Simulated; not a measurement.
Theory: DFT PBE, scalar-relativistic, plane waves, PAW. The final run on the 4-atom cell used 420 eV, a Γ-centred 18×18×8 mesh, 0.10 eV smearing and no spin polarisation.

Formation energies are uncorrected and count from the elements' standard states at the same level.

Problem. Propose a candidate for a trigonal metal that holds O and 2 more elements, with a formation energy near −1.84 eV/atom and a density near 5.17 g/cm³, in a cell of 4 atoms. Its symmetry should be P-3m1 (No. 164).

Solution. KNbO2, space group P-3m1 (No. 164). K has 6 O at 2.65 Å, 6 K at 3.03 Å and 2 Nb at 3.32 Å; Nb has 6 O at 2.19 Å, 6 Nb at 3.03 Å and 2 K at 3.32 Å; O has 3 Nb at 2.19 Å and 3 K at 2.65 Å.

Space group P-3m1 (No. 164). a = 3.026 Å, b = 3.026 Å, c = 6.639 Å, α = 90.00°, β = 90.00°, γ = 120.00°
```csv
atom,site,symmetry,x,y,z
K,1b,-3m.,0.0000,0.0000,0.5000
Nb,1a,-3m.,0.0000,0.0000,0.0000
O,2d,3m.,0.6667,0.3333,0.8005
```

- Volume per atom: 13.16 Å³
- Density: 5.17 g/cm³
- Energy over the elements: −1.84 eV/atom
- Gap on the 18×18×8 mesh of the 4-atom cell: 0 eV (a metal)

The cell was found from a structure generator's guess, not taken from experiment. The answer needn't be unique; the calculation gave this one.

A later test with randomly moved atoms came back to the same energy, though modes that don't fit the test's cell weren't probed. Another cell of KNbO2 relaxed alike, in P-4m2, lies 44 meV/atom lower, so this cell isn't the stable form at this level.

Wall-clock times with 4 atoms in the input, where recorded: PBE single point, 10 s; PBE cell relaxation (3 runs), 32 to 84 s each. They ran on one thread of Intel Xeon 6975P-C (Granite Rapids). Launch command: `dft run input.yaml --threads 1 --pin off --max-ram 2560MiB --backend cpu --events-out ev --progress --plain --runs-dir out`. The times give a sense of scale, and aren't a controlled comparison. The hosts were shared, so the times are rough. The program was a development build.
